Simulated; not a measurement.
A trial cell of NaSb, before relaxation:

```cif
data_structure
_symmetry_space_group_name_H-M 'P6_3/mmc'
_symmetry_Int_Tables_number 194
_cell_length_a 4.6530
_cell_length_b 4.6530
_cell_length_c 15.3325
_cell_angle_alpha 90.000
_cell_angle_beta 90.000
_cell_angle_gamma 120.000
_cell_volume 287.48
loop_
_atom_site_label
_atom_site_type_symbol
_atom_site_symmetry_multiplicity
_atom_site_Wyckoff_symbol
_atom_site_fract_x
_atom_site_fract_y
_atom_site_fract_z
_atom_site_occupancy
Na1 Na 2 a 0.00000 0.00000 0.00000 1
Na2 Na 2 c 0.33333 0.66667 0.25000 1
Sb1 Sb 4 f 0.66667 0.33333 0.12500 1
```

Method: DFT PBE, scalar-relativistic, plane waves, PAW. Cutoff 420 eV, Gaussian smearing, Γ-centred meshes. Cell and atoms relax first on a coarse mesh and then on a finer one. In between, the cell is made exact in the group found at 0.06 Å. In metals the finer mesh still leaves noise of several meV/atom or more. The steps can't lower the symmetry of their start. No spin polarisation.

A guess keeps its type if space group and coordination stay and the shape of the cell changes little (axis ratios within about 15 %, angles within 6°); the volume may change.

**Question.** Does this structure survive the relaxation?

**Answer.** It doesn't keep its type. The symmetry stays P6_3/mmc (No. 194). The volume per atom shrinks by 13.9 %, from 35.9 to 30.9 Å³. The shortest distance goes from 3.30 Å (Na–Sb) to 2.81 Å (Sb–Sb). The ratio c/a of the conventional cell changes by a factor of 0.59. Counting neighbours within 15 % of an atom's shortest distance, the start has Na 6, Sb 6 and the end Na 6/8, Sb 1. In detail, at the end Na on a site of symmetry -3m is surrounded by 6 Sb at 3.26 Å and 6 Na at 3.98 Å; Na on a site of symmetry -6m2 has 6 Sb at 3.35 Å, 2 Sb at 3.74 Å and 6 Na at 3.98 Å; around Sb lie 1 Sb at 2.81 Å, 6 Na at 3.26–3.35 Å and 1 Na at 3.74 Å.

```
CELL_PARAMETERS angstrom
5.27077 0.00000 0.00000
-2.63538 4.56462 0.00000
0.00000 0.00000 10.28837
ATOMIC_POSITIONS crystal
Na 0.00000 0.00000 0.00000
Na 0.33333 0.66667 0.25000
Na 0.00000 0.00000 0.50000
Na 0.66667 0.33333 0.75000
Sb 0.66667 0.33333 0.11349
Sb 0.66667 0.33333 0.38651
Sb 0.33333 0.66667 0.61349
Sb 0.33333 0.66667 0.88651
```

Formation energies are uncorrected and refer to the elements' standard structures at the same level.

**Question.** At what energy does it end?

**Answer.** −0.21 eV/atom. It lies below the elements, which doesn't yet make it stable against other compounds or structures.

The last run used a 12×12×4 mesh (in the run's order of axes) for its 8-atom cell and Gaussian smearing of 0.10 eV. Spin–orbit coupling, which can matter for Sb, is left out. Symmetry constrained the relaxation, so the result can be a saddle point.

In counts of neighbours, a slash parts the counts of unlike sites.

Wall-clock times with 8 atoms in the input, where recorded: PBE single point, 10 s; PBE cell relaxation (3 runs), 1.8 to 6.8 min each. They ran on one thread of Arm Neoverse N1. Launch command: `dft run input.yaml --threads 1 --pin off --max-ram 2048MiB --backend cpu --events-out ev --progress --plain --runs-dir out`. The times give a sense of scale, and aren't a controlled comparison. The hosts were shared, so the times are rough. The program was a development build.
